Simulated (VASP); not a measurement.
# ZnSe: excitons by G0W0 and the Bethe-Salpeter equation

ZnSe, sheet, 4 atoms in the cell. PBE, G0W0 and BSE; PAW potentials Se_GW, Zn_GW (PBE set).

GW step before the BSE: G0W0; Vacuum (Å): 20.

## Input

INCAR.step1:
```
  PREC = Accurate
  ENCUT = 330
  ISMEAR = 0
  SIGMA = 0.02
  EDIFF = 1E-8
  LASPH = True
  KPAR = 4
  LWAVE = True
  LCHARG = False
```

INCAR.step2, as INCAR.step1 but for:
```
- EDIFF = 1E-8
+ EDIFF = 1E-7
+ ALGO = Exact
+ NELM = 1
+ LOPTICS = True
+ ISTART = 1
+ NBANDS = 178
+ NEDOS = 2000
```

INCAR.step3:
```
  PREC = Accurate
  ENCUT = 330
  ISMEAR = 0
  SIGMA = 0.02
  LASPH = True
  KPAR = 4
  LWAVE = True
  LCHARG = False
  ALGO = EVGW0
  NELMGW = 1
  ISTART = 1
  NBANDS = 178
  ENCUTGW = 80
  NOMEGA = 96
  OMEGAMAX = 20
  NBANDSGW = 42
  PRECFOCK = Fast
```

INCAR.step4:
```
  PREC = Accurate
  ENCUT = 330
  ISMEAR = 0
  SIGMA = 0.02
  LASPH = True
  KPAR = 4
  LWAVE = False
  LCHARG = False
  ALGO = BSE
  NBANDS = 178
  NBANDSO = 4
  NBANDSV = 6
  IBSE = 2
  NBSEEIG = 4
  ENCUTGW = 80
  PRECFOCK = Fast
  ANTIRES = 0
  OMEGAMAX = 25
  CSHIFT = 0.15
  NOMEGA = 1000
  ISTART = 1
```

KPOINTS:
```
Automatic mesh
0
Gamma
  8 8 1
  0 0 0
```

POSCAR:
```
ZnSe
1.0
    4.1077020000      0.0000000000      0.0000000000
    0.0000000000     -4.1077020000      0.0000000000
    0.0000000000      0.0000000000    -22.9900115952
Se Zn
2 2
Direct
    0.0000000000      0.0000000000      0.5650284925
    0.5000000000      0.5000000000      0.4349715075
    0.5000000000      0.0000000000      0.5000000000
    0.0000000000      0.5000000000      0.5000000000
```

Commands (each step's output is kept before the next begins):
```
cat potpaw_PBE.64/Se_GW/POTCAR potpaw_PBE.64/Zn_GW/POTCAR > POTCAR
cp INCAR.step1 INCAR
mpirun -np 4 vasp_std > vasp.out
cp INCAR.step2 INCAR
mpirun -np 4 vasp_std > vasp.out
cp INCAR.step3 INCAR
mpirun -np 4 vasp_std > vasp.out
cp INCAR.step4 INCAR
mpirun -np 4 vasp_std > vasp.out
```

## Result

- First bright excitation (eV): 3.34
- First excitation (eV): 3.17
- Binding of the first excitation (eV): 1.038
- Direct quasiparticle gap on the mesh (eV): 4.21
- Direct Kohn-Sham gap on the mesh (eV): 2.13

Light absorbed by the sheet at normal incidence, to first order:

| Energy (eV) | Share (%) |
|---|---|
| 1.0 | 0.0 |
| 1.5 | 0.1 |
| 2.0 | 0.1 |
| 2.5 | 0.4 |
| 3.0 | 1.6 |
| 3.5 | 5.3 |
| 4.0 | 6.4 |
| 4.5 | 17.4 |
| 5.0 | 11.6 |
| 5.5 | 7.7 |
| 6.0 | 20.6 |
| 6.5 | 16.9 |
| 7.0 | 13.0 |
| 7.5 | 8.6 |
| 8.0 | 5.6 |
| 8.5 | 3.6 |
| 9.0 | 1.6 |
| 9.5 | 1.0 |
| 10.0 | 1.2 |

Lowest excitations:

| Energy (eV) | Strength as printed |
|---|---|
| 3.169 | 0 |
| 3.169 | 0 |
| 3.337 | 20 |
| 3.337 | 19.9 |
| 3.559 | 0 |
| 3.559 | 0 |
| 3.604 | 0 |
| 3.613 | 0 |

Make-up of the lowest excitation on this mesh, one of several of nearly equal energy, so its shares depend on the choice among them:

| k point | From band | To band | Share |
|---|---|---|---|
| 0.000 0.000 0.000 | 17 | 19 | 0.69 |
| 0.000 0.125 0.000 | 18 | 19 | 0.09 |
| 0.000 -0.125 0.000 | 18 | 19 | 0.09 |
| 0.125 0.000 0.000 | 17 | 19 | 0.02 |
| -0.125 0.000 0.000 | 17 | 19 | 0.02 |
| 0.000 -0.250 0.000 | 18 | 19 | 0.02 |

The lowest pair of one-particle levels lies at 4.207 eV and the first excitation at 3.169 eV, 1.038 eV lower.

Half of the first excitation's weight sits on 1 of 1536 pairs.

Limits: The Coulomb interaction isn't cut off between the sheet's copies, so the quasiparticle gap and the binding go on moving with the vacuum; bands, mesh and cutoff of the G0W0 step are small, so absolute energies aren't converged; the pairs hold 4 valence and 6 conduction bands, and what lies beyond is missing from ε.

VASP 6.6.1 took 1642 s on 4 cores (Intel Xeon 6975P-C (Granite Rapids)), a shared host.
